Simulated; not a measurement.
Below is a relaxed structure of Si3GeO8. The cell was found from a structure generator's guess, not taken from experiment.

Theory: DFT PBE, scalar-relativistic, plane waves, PAW. Cutoff 420 eV, Γ-centred mesh, Gaussian smearing, no spin polarisation.

```
Si Ge O
1.0
     5.36095    0.00000    0.00000
     0.00000    5.36095    0.00000
     0.00000    0.00000    7.61755
Si Ge O
3 1 8
Direct
  0.00000 0.00000 0.00000
  0.50000 0.00000 0.23953
  0.00000 0.50000 0.76047
  0.50000 0.50000 0.50000
  0.74946 0.00000 0.11922
  0.24325 0.50000 0.63636
  0.50000 0.24325 0.36364
  0.00000 0.74946 0.88078
  0.50000 0.75675 0.36364
  0.00000 0.25054 0.88078
  0.25054 0.00000 0.11922
  0.75675 0.50000 0.63636
```

The zero of energy is the elements' standard structures at the same level (O₂ as a molecule); no fitted shifts are applied.

Q: What space group does it have?

A: P-4m2 (No. 115). Conventional cell: a = 5.361 Å, c = 7.618 Å. Si on a site of symmetry -4m2 has 4 O at 1.62 Å; Si on a site of symmetry 2mm is surrounded by 4 O at 1.61–1.62 Å; Ge is surrounded by 4 O at 1.72 Å; O on its first site has 2 Si at 1.62 Å; 1 more site not described.

Q: How far does it lie from the elements in energy?

A: −2.435 eV/atom. Whether it is stable depends on the other phases of the system, which aren't compared here.

Q: Is it a metal?

A: No, the gap on the 4×4×4 mesh is 4.61 eV.

The last run used a 4×4×4 mesh for its 12-atom cell and Gaussian smearing of 0.02 eV. Kohn–Sham gaps at this level usually fall short of measured ones. Symmetry constrained the relaxation, so the result can be a saddle point.

Wall-clock times with 12 atoms in the input, where recorded: PBE single point, 0.96 s; PBE cell relaxation, 3.4 s. They ran on 4 threads of AMD EPYC 9R45 (Zen 5). Launch command: `dft run input.yaml --threads 4 --pin off --max-ram 8192MiB --backend cpu --events-out ev --progress --plain --runs-dir out`. Each time covers all that its run computed. The hosts were shared, so the times are rough. The program was a development build.
